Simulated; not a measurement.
In2GaAs3 polymorphs, one row open

Theory: DFT PBE, scalar-relativistic, plane waves, PAW. Settings: cutoff 420 eV, Γ-centred meshes spaced at most about 0.3 Å⁻¹, and about 0.25 Å⁻¹ or finer for metals (2π included), Gaussian smearing. No spin polarisation.

All energies are static (0 K, no zero-point motion). Rows are sorted by volume; energies count from the lowest form computed. Coordination counts As atoms around Ga and In (those within 1.25 times the shortest such distance or 1.15 times the sum of covalent radii; a plus sign parts nearer from farther groups; the shortest distance is added where it is long for a bond). The table shows 6 of 9 forms computed.

| row | form | source | atoms | coordination | V (Å³/atom) | gap on mesh (eV) | ΔE (meV/atom) |
| --- | --- | --- | --- | --- | --- | --- | --- |
| 1 | Cmc2_1 | invented | 12 | In 4, Ga 4 | 27.5 | 0 | 4 |
| 2 | Imm2 | invented | 6 | In 4, Ga 4 | 27.5 | 0 | 0 |
| 3 | P3m1 | invented | 12 | In 4, Ga 4 | 27.6 | 0 | 24 |
| 4 | P3m1 | invented | 6 | In 4, Ga 4 | 27.6 | 0 | 14 |
| 5 | P-6m2 | invented | 6 | In 3+3, Ga 6+6 from 4.2 Å | 30.2 | 0 | 611 |
| 6 | P-62m | invented | 6 | In 3+3 from 3.7 Å, Ga 3 | 42.3 | 0 | ? |

The cell of row 6:

```cif
data_structure
_symmetry_space_group_name_H-M 'P-62m'
_symmetry_Int_Tables_number 189
_cell_length_a 5.6236
_cell_length_b 5.6236
_cell_length_c 9.2669
_cell_angle_alpha 90.000
_cell_angle_beta 90.000
_cell_angle_gamma 120.000
_cell_volume 253.80
loop_
_atom_site_label
_atom_site_type_symbol
_atom_site_symmetry_multiplicity
_atom_site_Wyckoff_symbol
_atom_site_fract_x
_atom_site_fract_y
_atom_site_fract_z
_atom_site_occupancy
In1 In 2 e 0.00000 0.00000 0.29574 1
Ga1 Ga 1 a 0.00000 0.00000 0.00000 1
As1 As 3 f 0.43725 0.00000 0.00000 1
```

Question: Estimate the missing energy, and say where the row ranks.

Answer: 0.77 eV/atom, which puts it above row 5, the highest in the table. Counting As atoms around Ga and In, row 6 has In 3+3 from 3.7 Å, Ga 3 and the lowest form (row 2) has In 4, Ga 4.

An observed structure of this formula, if there is one, may be missing.

No dispersion correction is applied, so the spacing and binding between layers, chains or molecules are poorly described (P-62m), and this can change margins and order among such cells. The zero gap of Imm2, Cmc2_1, P3m1 at 27.6 Å³/atom may come from the functional, which often closes small gaps. Cells relaxed within their symmetry can be saddle points. Some structure types and database cells were kept out of the candidates from the start, so a known form may be missing.

The energies split by bonding: the four forms with four As atoms around every cation lie within 24 meV/atom, while row 5 lies at 611 meV/atom. Tetrahedral sp³ bonding satisfies the octet around As however the isovalent In and Ga are arranged, so the small spread probably reflects stacking and the strain of fitting longer In–As beside shorter Ga–As bonds.

In row 5, Ga has no As within bonding distance. Row 6 reverses the roles: Ga keeps three As neighbours, but both In atoms lose theirs and sit on the threefold axis above and below Ga, close enough for In–Ga bonding. Such metal–metal contacts recover little of the lost polar-covalent In–As bonding, which makes the estimated 0.77 eV/atom plausible, though its order relative to row 5 is less secure than its distance from the tetrahedral group. The calculation supports a preference for tetrahedral networks among these cells, but not stability of an ordered compound against separation into InAs and GaAs or against a disordered alloy.
